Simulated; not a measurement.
# Formation energy of NaFeO2-type CsAcS2

Computed with an electronic-structure code (plane waves, PAW, 600 eV cutoff): PBEsol, scalar-relativistic, no spin polarisation, Γ-centred 6×6×6 mesh, 0.05 eV Gaussian smearing; PAW files: the program's generated set soft_2.

This is a trial structure made by placing the elements on a prototype's sites, so it needn't be the stable form.

It takes space group R-3m (No. 166, trigonal). Conventional cell: a = 4.426 Å, b = 4.426 Å, c = 23.908 Å, α = 90.00°, β = 90.00°, γ = 120.00°. Cs (site symmetry -3m) has 6 S at 3.53 Å as nearest neighbours. Ac (site symmetry -3m) has 6 S at 2.99 Å as nearest neighbours. Around S (site symmetry 3m) lie 3 Ac at 2.99 Å. (Shells end 15 % past the nearest neighbour.)

The elements were computed in their standard states with the same datasets, cutoff and functional (metals past bismuth relaxed, though not below 94.5 % of their measured volumes, the rest of the way estimated from pressure and bulk modulus). Total energies depend on the potentials used, so only differences within one code and one set of settings carry meaning.

Energy of the relaxed cell (4 atoms, smearing extrapolated to zero): -23221.523 eV. Elements, in eV/atom: Cs -5585.789, Ac -15858.377, S -884.892.

Question: What is the formation energy?

Answer: [-23221.523 − (1 × -5585.789 + 1 × -15858.377 + 2 × -884.892)] / 4 = -1.89 eV/atom, or -183 kJ per mole of atoms.

The value is for 0 K, without zero-point energy. Uncorrected semilocal values for oxides, chalcogenides and halides often miss by tenths of an eV an atom. A negative value shows stability against the elements alone, not against other compounds or structures.

Formal charges Cs⁺, Ac³⁺, S²⁻ balance and leave closed shells on every ion, so a band insulator is expected, and the gap is 2.55 eV.

Semilocal functionals underestimate band gaps, commonly by a third or more. These numbers lack spin–orbit coupling.

Wall times with 4 atoms in the input, where recorded: PBEsol fixed-volume relaxation (4 runs), 16 to 20 s each; PBEsol single point, 22 s. They ran on 4 threads (processor not recorded). Launch command: `dft run input.yaml --threads 4 --pin off --max-ram 4096MiB --backend cpu --events-out ev --progress --plain --runs-dir out`. This isn't a like-for-like benchmark. The program was a development build.
